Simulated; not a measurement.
The calculation used DFT PBE, scalar-relativistic, plane waves, PAW. Settings: cutoff 420 eV, Γ-centred meshes spaced at most about 0.3 Å⁻¹, and about 0.25 Å⁻¹ or finer for metals (2π included), Gaussian smearing. No spin polarisation.

Temperature and zero-point effects are left out.

**Question.** Order these relaxed structures of InSb₃ by energy, lowest first, with the energy over the lowest of them.
A.

```
In Sb
1.0
     3.11353    0.00000    0.00000
     0.00000    3.11353    0.00000
     0.00000    0.00000   12.01238
In Sb
1 3
Direct
  0.00000 0.00000 0.00000
  0.50000 0.50000 0.50000
  0.00000 0.00000 0.74691
  0.00000 0.00000 0.25309
```

B.

```
In Sb
1.0
     0.00000    3.79011    3.79011
     3.79011    0.00000    3.79011
     3.79011    3.79011    0.00000
In Sb
1 3
Cartesian
  0.0000 0.0000 0.0000
  1.8951 1.8951 1.8951
  5.6852 5.6852 5.6852
  3.7901 3.7901 3.7901
```

**Answer.** B (0 meV/atom), A (31 meV/atom). Forms: B BiF3 (D0_3) type, Fm-3m; A P4/mmm. Counting Sb atoms around In (those within 1.25 times the shortest such distance or 1.15 times the sum of covalent radii, 1.27 where that leaves under three; a plus sign parts nearer from farther groups): B has In 8+6; A has In 2. Origin: A, invented; B, reached from a Materials Project cell. Even the lowest of the cells shown lies +0.17 eV/atom against the elements.

No dispersion correction is applied, so the spacing and binding between layers, chains or molecules are poorly described (P4/mmm), and this can change margins and order among such cells. These runs have no spin–orbit coupling, which can matter for Sb. Cells relaxed within their symmetry can be saddle points. Some types were kept out of the candidates beforehand, so the set may lack a known form.
